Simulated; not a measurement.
Level of theory: DFT PBE, scalar-relativistic, plane waves, PAW. Settings: cutoff 420 eV, Γ-centred meshes spaced at most about 0.3 Å⁻¹ (2π included), Gaussian smearing. No spin polarisation.

The zero of energy is the elements' standard structures at the same level (O₂ as a molecule); no fitted shifts are applied. The references include grey tin.

These are static total energies at zero pressure. The comparison covers the computed candidates alone. Weakly bound directions are ill-defined at this level, which has no dispersion term. Kohn–Sham gaps at this level usually fall short of measured ones.

A search for Mg3SnO4 gave 4 distinct relaxed structures. Coordination counts O atoms around Mg and Sn (those within 1.25 times the shortest such distance or 1.15 times the sum of covalent radii; a slash parts the counts of unlike sites). Cells relaxed within their symmetry can be saddle points.

Question: Which structure of Mg3SnO4 came out lowest?

Answer: The one with space group P4/nmm (No. 129), reached from: a cell proposed by chemical analogy. It has a = 3.104 Å, c = 19.266 Å, 11.6 Å³/atom, a gap of 1.15 eV on the mesh. Mg on its first site is surrounded by 6 O at 2.09–2.20 Å; Mg on its second site has 2 O at 2.00–2.07 Å and 4 O at 2.20 Å; Sn has 4 O at 2.30 Å and 1 O at 2.64 Å; O on its first site has 6 Mg at 2.08–2.20 Å; 4 more sites not described. Its energy over the elements is −2.212 eV/atom. A negative formation energy is needed for stability but isn't enough: competing phases decide. An observed structure of this formula, if there is one, may be missing.

```
Mg Sn O
1.0
     3.10449    0.00000    0.00000
     0.00000    3.10449    0.00000
     0.00000    0.00000   19.26609
Mg Sn O
6 2 8
Direct
  0.50000 0.00000 0.16261
  0.50000 0.00000 0.73037
  0.50000 0.00000 0.94596
  0.00000 0.50000 0.83739
  0.00000 0.50000 0.26963
  0.00000 0.50000 0.05404
  0.50000 0.00000 0.40950
  0.00000 0.50000 0.59050
  0.50000 0.00000 0.05417
  0.50000 0.00000 0.27222
  0.50000 0.00000 0.62632
  0.50000 0.00000 0.83791
  0.00000 0.50000 0.94583
  0.00000 0.50000 0.37368
  0.00000 0.50000 0.16209
  0.00000 0.50000 0.72778
```

Question: How much higher is the P1 structure with 14.0 Å³/atom and coordination Mg 4/5, Sn 3 (reached from: a relaxed cell, shaken at random and relaxed again)?

Answer: 54 meV/atom. Its gap on the mesh is 1.43 eV.

Question: How much higher is the P3m1 structure with 14.8 Å³/atom and coordination Mg 4/5, Sn 3 (reached from: InGa3N4 type (P3m1))?

Answer: 59 meV/atom. Its gap on the mesh is 1.50 eV.

Some types were kept out of the candidates beforehand, so the set may lack a known form.
